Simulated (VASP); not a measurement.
# TePt (P-6m2) in VASP: further runs, part 3 of 3

VASP 6.6.1. The steps go on from the part before.

### Step 4. Single point, PBE+U, non-collinear spin, random start

INCAR reads:

```
SYSTEM = TePt
PREC     = Accurate       ! precision mode
ENCUT    = 520            ! plane-wave cutoff, eV
EDIFF    = 1E-6           ! SCF threshold, eV
ISMEAR   = 0              ! smearing method
SIGMA    = 0.05           ! smearing width, eV
LREAL    = .False.        ! projectors in reciprocal space
LASPH    = .True.         ! aspherical terms in the spheres
NELM     = 80             ! most SCF steps
ALGO     = Normal         ! electronic algorithm
ISIF     = 2              ! what is computed and relaxed
LWAVE    = .False.        ! write WAVECAR
LCHARG   = .False.        ! write CHGCAR
LNONCOLLINEAR= .True.         ! non-collinear magnetism
MAGMOM   = -0.121 -0.527 0.1 0 0 0 ! initial moments
LORBIT   = 11             ! projections on sites
LMAXMIX  = 4              ! l up to which the mixer works
LDAU     = .True.         ! DFT+U
LDAUTYPE = 2            
LDAUL    = 2 -1           ! shell
LDAUU    = 4 0            ! U, eV
LDAUJ    = 0 0          
LDAUPRINT= 1            
GGA      = PE             ! functional
```

KPOINTS reads:

```
regular mesh
0
Gamma
  6 6 5
  0 0 0
```

POSCAR reads:

```
TePt
1.0
    3.9548758500      0.0000000000      0.0000000000
   -1.9774379300      3.4250229600      0.0000000000
    0.0000000000      0.0000000000      3.8597628900
Pt Te
1 1
Direct
    0.0000000000      0.0000000000      0.0000000000
    0.6666666667      0.3333333333      0.5000000000
```

The run is started by

```
cat potpaw_PBE.64/Pt/POTCAR potpaw_PBE.64/Te/POTCAR > POTCAR
mpirun -np 1 vasp_ncl > vasp.out
```

Wall time 7.3 min (1 thread of Intel Xeon Platinum 8488C (Sapphire Rapids), shared host); peak memory 0.52 GiB.

The run converged. Its results:

| Property | Result |
| --- | --- |
| Free energy | -6.0574 eV |
| Pressure | -12.5 GPa |
| Band gap on the k mesh | none (metal or under the smearing width) |
| Net moment | 0.02 μB per cell |
| Valence electrons inside the program's atomic spheres | Pt 9.24; Te 3.16 |

Stress tensor (GPa, compression positive):
```
-10.64   0.00   0.00
  0.00 -10.64   0.00
  0.00   0.00 -16.11
```

Levels at points of the mesh, in eV from the Fermi level:
```
           k point  band 12  band 13  band 14  band 15  band 16  band 17  band 18  band 19  band 20  band 21
(0.00, 0.00, 0.00)    -2.35    -1.25    -1.25     0.83     0.83     0.88     0.88     0.90     0.90     6.24
(0.50, 0.00, 0.00)    -2.45    -2.00    -1.99    -1.22    -1.20     1.52     1.53     2.72     2.73     5.74
(0.00, 0.50, 0.00)    -2.45    -2.00    -1.99    -1.22    -1.20     1.52     1.53     2.72     2.73     5.74
(0.50, 0.50, 0.00)    -2.45    -2.00    -1.99    -1.22    -1.20     1.52     1.53     2.72     2.73     5.74
```

Moments on the atoms (μB; x, y, z):
```
Pt   0.00 -0.01  0.00
Te   0.00 -0.01  0.00
```

Caveat: the U is typed as a test and isn't derived for this compound. Spin-orbit coupling is left out, which matters for the levels of Pt, Te.

### Step 5. Single point, PBE+U, collinear spin, ferromagnetic start

INCAR reads:

```
SYSTEM = TePt
PREC = Accurate
ENCUT = 520
EDIFF = 1E-6
ISMEAR = 0
SIGMA = 0.05
LREAL = .False.
LASPH = .True.
NELM = 80
ALGO = Normal
ISIF = 2
LWAVE = .False.
LCHARG = .True.
ISPIN = 2
MAGMOM = 0.5 0
LORBIT = 11
LMAXMIX = 4
LDAU = .True.
LDAUTYPE = 2
LDAUL = 2 -1
LDAUU = 7 0
LDAUJ = 0 0
LDAUPRINT = 1
GGA = PE
LELF = .True.
LVHAR = .True.
```

KPOINTS reads:

```
Automatic mesh
0
Gamma
  6 6 5
  0 0 0
```

POSCAR is that of step 4.

Potentials or basis: VASP PAW PBE potentials, release 64 (Pt, Te).

The run is started by

```
cat potpaw_PBE.64/Pt/POTCAR potpaw_PBE.64/Te/POTCAR > POTCAR
mpirun -np 1 vasp_std > vasp.out
```

OUTCAR:

```text
SYSTEM = TePt
   PREC = Accurate
   ENCUT = 520
   EDIFF = 1E-6
   ISMEAR = 0
   LREAL = .False.
   LASPH = .True.
   NELM = 80
   ISIF = 2
   ISPIN = 2
   LORBIT = 11
   GGA = PE

 ion  position               nearest neighbor table
   1  0.000  0.000  0.000-   2 2.99   2 2.99   2 2.99   2 2.99   2 2.99   2 2.99
   2  0.667  0.333  0.500-   1 2.99   1 2.99   1 2.99   1 2.99   1 2.99   1 2.99

  LATTYP: Found a hexagonal cell.
 ALAT       =     3.9548758500
 C/A-ratio  =     0.9759504562

  Lattice vectors:

 A1 = (   3.9548758500,   0.0000000000,   0.0000000000)
 A2 = (  -1.9774379300,   3.4250229600,   0.0000000000)
 A3 = (   0.0000000000,   0.0000000000,   3.8597628900)

Analysis of symmetry for initial positions (statically):
=====================================================================
 Subroutine PRICEL returns:
 Original cell was already a primitive cell.

 Routine SETGRP: Setting up the symmetry group for a
 hexagonal supercell.

 Subroutine GETGRP returns: Found 12 space group operations
 (whereof 12 operations were pure point group operations)
 out of a pool of 24 trial point group operations.
[... 851 lines left out ...]
     11       9.6218      0.00000
     12      14.8456      0.00000

------------------------ aborting loop because EDIFF is reached ----------------------------------------

  FORCE on cell =-STRESS in cart. coord.  units (eV):
  Direction    XX          YY          ZZ          XY          YZ          ZX
  --------------------------------------------------------------------------------------
  -------------------------------------------------------------------------------------
  Total       -3.8042090     -3.8042091     -5.6064991      0.0000000      0.0000000      0.0000000
  in kB     -116.5783724   -116.5783727   -171.8087861      0.0000002      0.0000000      0.0000000
  external PRESSURE =    -134.9885104 kB  Pullay stress =       0.0000000 kB

 VOLUME and BASIS-vectors are now :
 -----------------------------------------------------------------------------
  energy-cutoff  :      520.00
  volume of cell :       52.28
      direct lattice vectors                 reciprocal lattice vectors
     3.954875850  0.000000000  0.000000000     0.252852438  0.145984423  0.000000000
    -1.977437930  3.425022960  0.000000000     0.000000000  0.291968846  0.000000000
     0.000000000  0.000000000  3.859762890     0.000000000  0.000000000  0.259083272

 POSITION                                       TOTAL-FORCE (eV/Angst)
 -----------------------------------------------------------------------------------
      0.00000      0.00000      0.00000        -0.000000      0.000000      0.000000
      1.97744      1.14167      1.92988         0.000000      0.000000      0.000000
 -----------------------------------------------------------------------------------
    total drift:                               -0.000000      0.000000      0.000000

  FREE ENERGIE OF THE ION-ELECTRON SYSTEM (eV)
  ---------------------------------------------------
  free  energy   TOTEN  =        -4.4758503256 eV

  energy  without entropy=       -4.4726164057  energy(sigma->0) =       -4.47423337

 total charge

# of ion       s       p       d       tot
------------------------------------------
    1        0.436   0.221   8.905   9.562
    2        1.429   1.670   0.045   3.145
--------------------------------------------------
tot          1.865   1.892   8.950  12.707

 magnetization (x)

# of ion       s       p       d       tot
------------------------------------------
    1        0.000   0.001   0.016   0.017
    2        0.001   0.012   0.000   0.013
--------------------------------------------------
tot          0.001   0.013   0.016   0.030
```

OSZICAR:

```text
N       E                     dE             d eps       ncg     rms          rms(c)
DAV:   1     0.795130184483E+02    0.79513E+02   -0.66870E+03  1024   0.110E+03
DAV:   2    -0.154034480841E+01   -0.81053E+02   -0.73701E+02  1188   0.197E+02
DAV:   3    -0.447635280509E+01   -0.29360E+01   -0.28795E+01  1200   0.413E+01
DAV:   4    -0.450923975448E+01   -0.32887E-01   -0.32878E-01  1284   0.489E+00
DAV:   5    -0.450967579890E+01   -0.43604E-03   -0.43604E-03  1260   0.482E-01    0.946E+00
DAV:   6    -0.441883581166E+01    0.90840E-01   -0.66402E-01  1044   0.836E+00    0.659E+00
DAV:   7    -0.444862902886E+01   -0.29793E-01   -0.15098E-01  1100   0.349E+00    0.411E+00
DAV:   8    -0.447182650180E+01   -0.23197E-01   -0.40064E-02  1116   0.198E+00    0.159E+00
DAV:   9    -0.447510608501E+01   -0.32796E-02   -0.48587E-03  1140   0.717E-01    0.779E-01
DAV:  10    -0.447554732893E+01   -0.44124E-03   -0.22184E-03  1068   0.469E-01    0.208E-01
DAV:  11    -0.447572659977E+01   -0.17927E-03   -0.30635E-04  1124   0.169E-01    0.114E-01
DAV:  12    -0.447580725332E+01   -0.80654E-04   -0.83428E-05  1144   0.100E-01    0.461E-02
DAV:  13    -0.447583986703E+01   -0.32614E-04   -0.46574E-05  1112   0.757E-02    0.197E-02
DAV:  14    -0.447584608969E+01   -0.62227E-05   -0.56808E-06  1144   0.264E-02    0.773E-03
DAV:  15    -0.447584883043E+01   -0.27407E-05   -0.25360E-06   968   0.180E-02    0.724E-03
DAV:  16    -0.447585002069E+01   -0.11903E-05   -0.16144E-06   824   0.133E-02    0.267E-03
DAV:  17    -0.447585032561E+01   -0.30492E-06   -0.38584E-07   600   0.666E-03
   1 F= -.44758503E+01 E0= -.44742334E+01  d E =-.323392E-02  mag=     0.0377
```

stdout:

```text
POSCAR found type information on POSCAR PtTe
 POSCAR found :  2 types and       2 ions
 scaLAPACK will be used
 LDA part: xc-table for (Slater+PW92), standard interpolation
 POSCAR, INCAR and KPOINTS ok, starting setup
 FFT: planning ... GRIDC
 FFT: planning ... GRID_SOFT
 FFT: planning ... GRID
 WAVECAR not read
 entering main loop
```

It took 29 s on 1 thread of Intel Xeon Platinum 8488C (Sapphire Rapids), shared host; peak memory 0.19 GiB.

What came out:

| Quantity | Value |
| --- | --- |
| Free energy | -4.4759 eV |
| Pressure | -13.5 GPa |
| Band gap on the k mesh | none (metal or under the smearing width) |
| Net moment | 0.04 μB per cell |
| Valence electrons inside the program's atomic spheres | Pt 9.56; Te 3.15 |

Stress tensor (GPa, compression positive):
```
-11.66   0.00   0.00
  0.00 -11.66   0.00
  0.00   0.00 -17.18
```

Eigenvalues of the final occupation matrices:
```
    site  spin  trace               eigenvalues
site 1 d     1   4.50  0.84 0.84 0.93 0.93 0.96
site 1 d     2   4.48  0.83 0.83 0.93 0.93 0.96
```

Caveat: the U is typed as a test and isn't derived for this compound.

### Step 6. Summary

| spin | U | fixed moment (μB) | gap on the mesh (eV) | pressure (GPa) | moment (μB) |
| --- | --- | --- | --- | --- | --- |
| collinear, random start | Pt d U = 4 eV | - | none | -12.5 | 0.00 |
| collinear, ferromagnetic start | Pt d U = 4 eV | 0 | - | -12.5 | 0.00 |
| non-collinear, random start | Pt d U = 4 eV | - | none | -12.5 | 0.02 |
| collinear, ferromagnetic start | Pt d U = 7 eV | - | none | -13.5 | 0.04 |

Alike in all rows: task single point; level PBE+U; potentials or basis VASP PAW PBE potentials, release 64 (Pt, Te); cell as given; k mesh 6 × 6 × 5; cutoff (eV) 520; smearing gaussian 0.05 eV.

Every run on the cell as given and a fine mesh finds a metal.

Caveats: the U is typed as a test and isn't derived for this compound; the total moment is fixed, so each spin has its own Fermi level (some runs).

Absolute energies hang on the potentials; compare differences alone.
